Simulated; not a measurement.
# Orderings of SnGe2 on the diamond lattice

Level of theory: DFT PBE, scalar-relativistic, plane waves, PAW. All cells share a 420 eV cutoff and Γ-centred k meshes spaced at most about 0.3 Å⁻¹ (about 0.25 or finer for metals, 2π included). No spin polarisation.

These are static total energies at zero pressure. Each row is a relaxed arrangement of Sn and Ge on shared sites of the diamond type. The column n gives the unlike atoms among the 4 nearest shared sites, averaged over those sites; energies count from the lowest row.

```json
{"row": "1", "space group": "P-3m1 (No. 164)", "source": "invented", "atoms": "6", "n (of 4)": "0.67", "V (Å³/atom)": "28.15", "gap on mesh (eV)": "0", "ΔE (meV/atom)": "51.2"}
{"row": "2", "space group": "Imma (No. 74)", "source": "invented", "atoms": "6", "n (of 4)": "1.33", "V (Å³/atom)": "27.87", "gap on mesh (eV)": "0", "ΔE (meV/atom)": "?"}
{"row": "3", "space group": "P-3m1 (No. 164)", "source": "invented", "atoms": "6", "n (of 4)": "2.00", "V (Å³/atom)": "28.01", "gap on mesh (eV)": "0", "ΔE (meV/atom)": "0.0"}
```

The cell of row 2:

```cif
data_structure
_symmetry_space_group_name_H-M 'Imma'
_symmetry_Int_Tables_number 74
_cell_length_a 4.2594
_cell_length_b 12.8906
_cell_length_c 6.0922
_cell_angle_alpha 90.000
_cell_angle_beta 90.000
_cell_angle_gamma 90.000
_cell_volume 334.50
loop_
_atom_site_label
_atom_site_type_symbol
_atom_site_symmetry_multiplicity
_atom_site_Wyckoff_symbol
_atom_site_fract_x
_atom_site_fract_y
_atom_site_fract_z
_atom_site_occupancy
Sn1 Sn 4 e 0.00000 0.25000 0.90078 1
Ge1 Ge 8 h 0.00000 0.42663 0.13508 1
```

**Question.** Take rows 1 and 3 to fix a model with nearest pairs alone, and estimate the missing value.

**Answer.** The slope is (0.0 − 51.2)/(2.00 − 0.67) = -38.5 meV/atom for each unlike neighbour. At n = 1.33 that gives 51.2 + (-38.5) × (1.33 − 0.67) = 25.8 meV/atom. The computed value is 10.4 meV/atom, so the model is off by +15.4. Nearest pairs aren't enough here: farther pairs and the strain of relaxing around atoms of unlike size count too.

The k mesh leaves some 4 meV/atom of noise in the energy of each metallic cell. The zero gap of P-3m1 at 28.1 Å³/atom, Imma, P-3m1 at 28.0 Å³/atom may come from the functional, which often closes small gaps. Only small cells were tried; in real samples the shared sites are often disordered. Some structure types and database cells were kept out of the candidates from the start, so a known form may be missing.
